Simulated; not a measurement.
Runs of the program on TiSe. It takes space group Pm-3m (No. 221, cubic). Conventional cell: a = 3.403 Å, b = 3.403 Å, c = 3.403 Å, α = 90.00°, β = 90.00°, γ = 90.00°. Around Ti (site symmetry m-3m) lie 8 Se at 2.95 Å. Around Se (site symmetry m-3m) lie 8 Ti at 2.95 Å. The cell comes from a database or a generator and needn't be the stable form of this composition.

```csv
level,spin,U,fixed moment (μB),hubbard projectors,double counting,gap on the mesh (eV),pressure (GPa),moment (μB)
PBE,"collinear, ferromagnetic start",-,2,-,-,-,(a),2.00
PBE+U,"collinear, ferromagnetic start",Ti d U = 3 eV,2,ortho-atomic (the default),fll (the default),-,2.1,2.00
PBEsol+U,"collinear, ferromagnetic start",Ti d U = 8 eV,-,ortho-atomic (the default),fll (the default),0.47,7.1,2.00
PBEsol+U,"collinear, random start",Ti d U = 4 eV,-,ortho-atomic (the default),fll (the default),(b),0.1,2.00
```

Alike in all rows: task single point; potentials or basis built-in PAW; cell as given; k mesh 6 × 6 × 6; cutoff (eV) 420; smearing gaussian 0.05 eV.

**Question.** Fill in the values left out.

**Answer.** (a) -8.5; (b) 0.26.

Caveats: the magnetic or orbital state may not be the lowest (some runs); the total moment is fixed, so each spin has its own Fermi level (some runs); the thresholds are loose for stress (some runs); the PAW data sets come from PBE, with cores solved anew for the run's functional, which leaves a small shift of forces and pressure (some runs).

A k mesh can miss the band edges, and the runs leave out spin-orbit coupling on Se.

Wall times with 2 atoms in the input: PBE single point, 1.7 s; PBE+U single point, 5.8 s; PBEsol+U single point (2 runs), 6.1 s each. They ran on 2 threads of Arm Neoverse V2. Launch command: `dft run input.yaml --threads 2 --pin off --max-ram 5632MiB --backend cpu --events-out ev --progress --plain --runs-dir out`. This isn't a like-for-like benchmark. The hosts were shared, so the times are rough. The program was a development build.
